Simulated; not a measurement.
This run works on a generated trial structure, not on a known crystal.

Input and command of a plane-wave DFT calculation:

```yaml
crystal:
  lattice:
    - [1.7074057058, 0.9857711439, 6.7825982182]
    - [-1.7074057058, 0.9857711439, 6.7825982182]
    - [0.0, -1.9715422878, 6.7825982182]
  atoms:
    - { symbol: Ti, position: [0.5, 0.5, 0.5] }
    - { symbol: S, position: [0.0968977371, 0.0968977371, 0.0968977371] }
    - { symbol: S, position: [0.9031022629, 0.9031022629, 0.9031022629] }
basis:
  ecutwfc: 420
kpoints:
  mp_grid: { grid: [18, 18, 18] }
hamiltonian:
  xc: pbe
scf:
  occupations: { method: gaussian, width: 0.1 }
output:
  forces: true
  stress: true
  eigenvalues: true
  write_density: true
  write_potential: true
  elf: true
  volumetric_format: npy
relax:
  adjacent_minimum: "off"
  f_tol: 0.01
  max_steps: 80
  cell: { stress_tol: 0.05 }
```

```bash
dft run input.yaml --threads 1 --pin off --max-ram 2560MiB --backend cpu --events-out ev --progress --plain --runs-dir out
```

Processor: Intel(R) Xeon(R) 6975P-C (Granite Rapids), 1 thread, on a host shared with other jobs.

Question: How long does it run, and how much memory does it take?

Answer: About 2.6 min, peak memory 0.88 GiB. It solves 16 bands at 580 k points (after reduction by symmetry) with about 1403 plane waves (on the last cell), in 48 SCF iterations over 7 ionic steps.
